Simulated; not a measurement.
# Si₃O: zone-centre modes at 6 GPa

All numbers below come from DFT PBE, scalar-relativistic, plane waves, PAW. Plane waves to 420 eV; Γ-centred k mesh 12×12×12; Fermi-Dirac smearing of 0.15 eV. No spin polarisation. Phonons by linear response, acoustic sum rule imposed.

The cell, relaxed at 6 GPa:
```
CELL_PARAMETERS angstrom
2.72512 1.57335 3.80957
-2.72512 1.57335 3.80957
0.00000 -3.14669 3.80957
ATOMIC_POSITIONS crystal
Si 0.02093 0.47907 0.75000
Si 0.75000 0.02093 0.47907
Si 0.47907 0.75000 0.02093
Si 0.97907 0.52093 0.25000
Si 0.25000 0.97907 0.52093
Si 0.52093 0.25000 0.97907
O 0.50000 0.50000 0.50000
O 0.00000 0.00000 0.00000
```

Its imaginary modes show that this cell, built by swapping an element in a database structure, isn't a minimum of the energy. In a metal, frequencies and elastic constants depend on the k mesh and the smearing, soft modes and shear constants most. Spin polarisation was left out, and a magnetic state may lie lower. A semilocal functional can close a gap that the real compound has.

Optical modes at Γ; i marks an imaginary frequency:
```
frequency (cm⁻¹) degeneracy
            469i           2
            347i           2
            213i           1
            150i           1
            137i           2
              62           2
             153           2
             218           1
             222           1
             227           2
             250           1
             277           1
             378           2
             381           1
```

8 of the 21 optical modes are unstable, so the structure is a saddle point of the energy and would distort without enlarging its cell.

Whether Si3O exists in this form wasn't checked.

Cost: 1 run of about 40 core-minutes, on Intel Xeon Platinum 8259CL (Skylake/Cascade Lake) (shared hosts).